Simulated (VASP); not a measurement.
The system is TiBr3.

```xyz
8
Lattice="6.6004 0.0000 0.0000 -3.3002 5.7161 0.0000 0.0000 0.0000 6.1267" Properties=species:S:1:pos:R:3 pbc="T T T"
Ti    0.0000    0.0000    0.0000
Ti    0.0000    0.0000    3.0633
Br    2.0791    0.0000    1.5317
Br    1.0396    1.8006    4.5950
Br   -1.0396    1.8006    1.5317
Br    4.5213    0.0000    4.5950
Br    2.2606    3.9155    1.5317
Br   -2.2606    3.9155    4.5950
```

The cell was built by a generator and needn't be a form met in nature.

| Property | Result |
| --- | --- |
| Program | VASP 6.6.1 |
| Task | relaxation of cell and atoms |
| Functional | PBE |
| Potentials or basis | VASP PAW PBE potentials, release 64 (Ti_sv, Br) |
| Cutoff | 520 eV |
| k mesh | 3 × 3 × 3 |
| Occupations | gaussian, width 0.15 eV |
| Spin | no spin polarisation |

At the start: pressure 0.0 GPa; volume 28.89 Å³/atom.

**Question.** How do energy, volume and symmetry change on relaxing?

**Answer.** Over 7 steps the energy falls by 22.2 meV/atom and the volume is 31.72 Å³/atom (+9.8 %); space group P6_3/mcm (No. 193, to 0.05 Å).

Step by step:
```csv
step,energy change (eV),largest force (eV/Å),pressure (GPa),volume (Å³)
1,0.0000,0.1252,0.04,231.15
2,-0.0503,0.1112,0.34,231.33
3,-0.0820,0.0834,0.88,231.44
4,-0.1026,0.2928,-0.14,238.91
5,-0.1027,0.3048,-0.20,239.25
6,-0.1288,0.2360,-0.14,242.83
7,-0.1779,0.0531,0.08,253.75
```

Final structure:
```
Ti Br
1.0
     7.01629    0.00000    0.00000
    -3.50815    6.07629    0.00000
     0.00000    0.00000    5.95198
Ti Br
2 6
Direct
  0.00000 0.00000 0.00000
  0.00000 0.00000 0.50000
  0.29950 0.00000 0.25000
  0.29950 0.29950 0.75000
  0.00000 0.29950 0.25000
  0.70050 0.00000 0.75000
  0.70050 0.70050 0.25000
  0.00000 0.70050 0.75000
```

The PBE cell relaxation behind this (8 atoms in its input) needed 3.2 min on one MPI rank of Intel Xeon 6975P-C (Granite Rapids). The command was `mpirun -np 1 vasp_std > vasp.out`. The host was shared with other jobs.
